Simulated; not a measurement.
The elements of this relaxed trial crystal are hidden behind letters.

```
lattice vectors (Å)
   5.9682   -3.8117    0.0000
   5.9682    3.8117    0.0000
  -1.8977    0.0000    4.6876
fractional positions
X 0.0000 0.0000 0.0000
X 0.8606 0.4032 0.7718
X 0.5968 0.1394 0.2282
X 0.1394 0.5968 0.2282
X 0.4032 0.8606 0.7718
Z 0.1868 0.1868 0.5405
Z 0.8132 0.8132 0.4595
```

The calculation used DFT PBE, scalar-relativistic, plane waves, PAW. The final run on the 7-atom cell used 420 eV, a Γ-centred 6×6×8 mesh, 0.10 eV smearing and no spin polarisation.

* Space group: C2/m (No. 12)
* Conventional cell: a = 11.936 Å, b = 7.623 Å, c = 5.057 Å, β = 112.0°
* Volume per atom: 30.47 Å³
* Density: 5.24 g/cm³
* Energy over the elements: +0.07 eV/atom
* Gap on the 6×6×8 mesh of the 7-atom cell: 0 eV (a metal)

Energies are uncorrected and count from the elements' standard states at the same level.

Task: X is a p-block element of period 5 and Z is a p-block element of period 3. Which elements are they?

Result: X = Sb, Z = S, so the formula is Sb5S2. Density times volume gives a mean mass of 5.24 × 30.47/1.6605 = 96.2 u per atom, and this set has 96.1 u. Among the elements that the hints allow, noble gases aside, only these give it. Sb on a site of symmetry 2/m has 2 S at 2.81 Å and 4 Sb at 3.07 Å; Sb on a site of symmetry 1 has 1 S at 2.58 Å and 2 Sb at 2.92–3.07 Å; S is surrounded by 2 Sb at 2.58 Å and 1 Sb at 2.81 Å.

These runs have no spin–orbit coupling, which can matter for Sb. An odd number of electrons in the primitive cell allows no gap without spin; a larger cell or a magnetic state could open one. A structure relaxed within its symmetry needn't be a true minimum. Another cell of the same search, in R-3m, lies 123 meV/atom lower, so this cell isn't the stable form at this level.

Cost: 3 of the runs behind this (PBE cell relaxation; inputs of 7 atoms) took 1.7 to 11 min of wall time each, on one thread of Arm Neoverse V1. Launch command: `dft run input.yaml --threads 1 --pin off --max-ram 2560MiB --backend cpu --events-out ev --progress --plain --runs-dir out`. The hosts were shared, so the times are rough. The program was a development build.
